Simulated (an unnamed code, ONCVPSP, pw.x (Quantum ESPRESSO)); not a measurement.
# From atom to crystal: ONCV potential for Ta

| Item | Value |
| --- | --- |
| Element | tantalum (Ta) |
| Generator | ONCVPSP 4.0.1.1 (patched build) |
| Type | optimised norm-conserving Vanderbilt (ONCV) |
| Functional | LDA (Perdew-Wang 92) |
| Relativity | scalar-relativistic |
| Frozen core | [Kr] 4d10 4f14 |
| Valence charge | 13 |
| Reference configuration | 5s2 5p6 5d3 6s2 |
| Partial waves | 5s+6s: rc 1.50 bohr, ncon 4, nbas 8, qcut 6.1 1/bohr, 2 projectors; 5p: rc 2.00 bohr, ncon 5, nbas 9, qcut 6.4 1/bohr, 1 projector; 5d: rc 2.80 bohr, ncon 4, nbas 9, qcut 6.3 1/bohr, 2 projectors, debl 0.4 Ha |
| Local potential | polynomial inside 1.50 bohr (lpopt 5, dvloc0 1 Ha) |
| Core correction | Teter function, fcfact 3.25, rcfact 1.4 |

Atomic tests: cutoffs needed: 20 Ha and 72 Ha (the cutoffs (Ha) at which the residual kinetic energy of the hardest occupied pseudo-wave falls to 1 and 0.1 mHa per electron); ghost test: no bound ghost flagged; GHOST(+) flagged for s at 52.5 eV; largest excitation error: +76 meV (all-electron minus pseudo) for 5s2 5p6 5d3 6s0 6p2, out of 4 test configurations.

Crystal test: fcc Ta in pw.x 7.5, no spin, 14³ k-points, Fermi–Dirac smearing 0.01 Ry, cutoffs 170/680 Ry. The reference is all-electron LAPW (unnamed code) with the same functional, mesh and smearing; V0 and B0 come from Birch–Murnaghan fits to the pressures at five volumes. Errors are pseudo minus all-electron; Δ is the rms difference of the E(V) curves that follow from these fits, minima aligned, over ±6 % about the mean V0. Mesh and smearing are coarse, so the numbers serve the comparison and aren't converged zero-temperature values; the lattice is a test structure that the element need not adopt.

All-electron: a0 = 4.141 Å (V0 = 17.76 Å³/atom), B0 = 207.3 GPa.

Q: How far does the potential miss the all-electron equation of state?

A: mean pressure error (GPa): -4.01; a0 (Å): 4.114; a0 error (%): -0.67; B0 error (%): +0.2; Δ (meV/atom): 16.1. This is a poor potential for the solid.

```json
{"V (Å³/atom)": "16.944", "P all-electron (GPa)": "10.56", "P pseudo (GPa)": "5.80"}
{"V (Å³/atom)": "17.390", "P all-electron (GPa)": "4.48", "P pseudo (GPa)": "0.15"}
{"V (Å³/atom)": "17.836", "P all-electron (GPa)": "-0.93", "P pseudo (GPa)": "-4.90"}
{"V (Å³/atom)": "18.282", "P all-electron (GPa)": "-5.75", "P pseudo (GPa)": "-9.39"}
{"V (Å³/atom)": "18.728", "P all-electron (GPa)": "-10.03", "P pseudo (GPa)": "-13.39"}
```

Q: At the middle volume, how do free energy and pressure move when the wave cutoff is lowered (ecutrho kept at four times it)?

A:

| cutoff (Ry) | shift of F (meV/atom) | shift of P (GPa) |
| --- | --- | --- |
| 76 | +22.2 | -0.01 |
| 102 | +12.2 | -0.06 |
| 136 | +7.0 | -0.18 |

The run at the middle volume (104 k-points, 7 iterations) took about 3.2 min on one core of a shared host (Neoverse-N1, 64 threads, 124 GiB, load 61).
